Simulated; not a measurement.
Computed with DFT PBE, scalar-relativistic, plane waves, PAW. All cells share a 420 eV cutoff and Γ-centred k meshes spaced about 0.3 Å⁻¹ or finer (0.25 for metals, 2π included). No spin polarisation.

Relaxed structures of Be₃Se₂O, with energies over the first row. Coordination counts O or Se atoms around Be (for each partner element, those within 1.25 times its shortest distance or 1.15 times the sum of covalent radii, where it is the nearest in units of that sum or under 1.3; a plus sign parts groups by distance over the sum of covalent radii; a slash parts the counts of unlike sites).

```json
{"#": "1", "form": "P-62m", "sites": "Be 3f; Se 2c; O 1a", "V (Å³/atom)": "26.0", "coordination": "Be 3", "ΔE (meV/atom)": "0"}
{"#": "2", "form": "Imm2", "sites": "Be 4d, 2b; Se 4d; O 2a", "V (Å³/atom)": "13.4", "coordination": "Be 2+2/4", "ΔE (meV/atom)": "0"}
{"#": "3", "form": "I-4m2", "sites": "Be 2d, 4f; Se 4e; O 2a", "V (Å³/atom)": "13.3", "coordination": "Be 4", "ΔE (meV/atom)": "88"}
```

A further structure, relaxed alike:

```yaml
crystal:
  lattice:
    - [5.07348, -2.87002, 0.00000]
    - [5.07348, 2.87002, 0.00000]
    - [0.00000, 0.00000, 5.44198]
  atoms:
    - { symbol: Be, position: [0.83847, 0.42923, 0.91343] }
    - { symbol: Be, position: [0.57077, 0.16153, 0.91343] }
    - { symbol: Be, position: [0.10938, 0.89062, 0.82815] }
    - { symbol: Be, position: [0.42923, 0.83847, 0.41343] }
    - { symbol: Be, position: [0.16153, 0.57077, 0.41343] }
    - { symbol: Be, position: [0.89062, 0.10938, 0.32815] }
    - { symbol: Se, position: [0.83507, 0.48410, 0.50720] }
    - { symbol: Se, position: [0.48410, 0.83507, 0.00720] }
    - { symbol: Se, position: [0.16493, 0.51590, 0.00720] }
    - { symbol: Se, position: [0.51590, 0.16493, 0.50720] }
    - { symbol: O, position: [0.85338, 0.14661, 0.99979] }
    - { symbol: O, position: [0.14661, 0.85338, 0.49979] }
```

Question: Place it among the others.

Answer: It is the lowest, 42 meV/atom below row 1, with space group Cmc2_1 (No. 36) and 13.2 Å³/atom. Counting O or Se atoms around Be, this cell has Be 4 and row 1 has Be 3. Be on a site of symmetry 1 has 1 O at 1.67 Å and 3 Se at 2.23–2.26 Å; Be on a site of symmetry m has 2 O at 1.74–1.80 Å and 2 Se at 2.26 Å; Se is surrounded by 4 Be at 2.23–2.26 Å; around O lie 4 Be at 1.67–1.80 Å.

Weakly bound directions are ill-defined at this level, which has no dispersion term (P-62m), and this can change margins and order among such cells. With atoms moved at random, the further cell came back. Row 1, row 2 and row 3 had no clear such test and can be saddle points. Some structure types and database cells were kept out of the candidates from the start, so a known form may be missing.

Time and hardware: 4 of the runs behind this (PBE cell relaxation; inputs of 6 to 12 atoms) took 26 s to 3.1 min of wall time each, on one thread of Arm Neoverse V2. Launch command: `dft run input.yaml --threads 1 --pin off --max-ram 2560MiB --backend cpu --events-out ev --progress --plain --runs-dir out`. The hosts were shared with other jobs. The program was a development build.
